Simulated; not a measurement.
Structure: an ordered 8-atom cell of GaB₃Sb₄ on the zincblende lattice (P-4m2), at its r2SCAN minimum. The symmetry is P-4m2 (No. 115, tetragonal); a = 3.848 Å, c = 11.064 Å in the conventional setting, 20.48 Å³ an atom. Around B lie 4 Sb at 2.31 Å; around Sb lie 4 B at 2.31 Å; around Sb lie 2 B at 2.31 Å and 2 Ga at 2.56 Å; around Ga lie 4 Sb at 2.56 Å.

```
B Sb Ga
1.0
     3.84835    0.00000    0.00000
     0.00000    3.84835    0.00000
     0.00000    0.00000   11.06424
B Sb Ga
3 4 1
Cartesian
  0.0000 0.0000 8.4990
  1.9242 1.9242 0.0000
  0.0000 0.0000 2.5653
  0.0000 1.9242 9.7814
  1.9242 0.0000 1.2828
  0.0000 1.9242 3.8496
  1.9242 0.0000 7.2146
  1.9242 1.9242 5.5321
```

The questions ask for values computed with an electronic-structure code on this geometry. Values at 0 K without nuclear motion; no magnetic order is allowed, and the phase may be a hypothetical one.

(1) Is there a gap with r2SCAN, and of what kind?

(2) Estimate the gap with PBE on 6×6×2.

(3) How does the gap change from r2SCAN to HSE06 (4×4×2)?

(4) Roughly how does the cost of the PBE+SOC run (6×6×2) compare with r2SCAN's (6×6×2)?

(5) What do these levels agree on?

Answers

(1) With r2SCAN the valence top lies at Γ and the conduction bottom at M, 0.10 eV higher; the smallest vertical gap, at Γ, is 0.25 eV.

(2) With PBE the bands overlap by 0.04 eV (counted from 1, band 41 peaks at Γ and band 42 bottoms out at M): no gap.

(3) With HSE06 the valence top lies at Γ and the conduction bottom at M, 0.46 eV higher; the smallest vertical gap, at Γ, is 0.64 eV. The gap differs by +0.36 eV from r2SCAN's.

(4) About 5 times as much (3 core-minutes against 40 core-seconds, on 4 threads of Arm Neoverse V2, with other jobs on the host).

(5) The levels disagree on the kind of gap: indirect with r2SCAN, HSE06; no gap with PBE, PBE+SOC.

Only the levels marked +SOC include spin-orbit coupling.

Overlapping bands make a metal at that level, for which these meshes are coarse; small forces, stresses and energy differences are uncertain. A small overlap in a semilocal functional can be an artefact that a hybrid or GW lifts.

The meshes of the hybrids are coarse, so their gaps aren't converged to the digits shown.
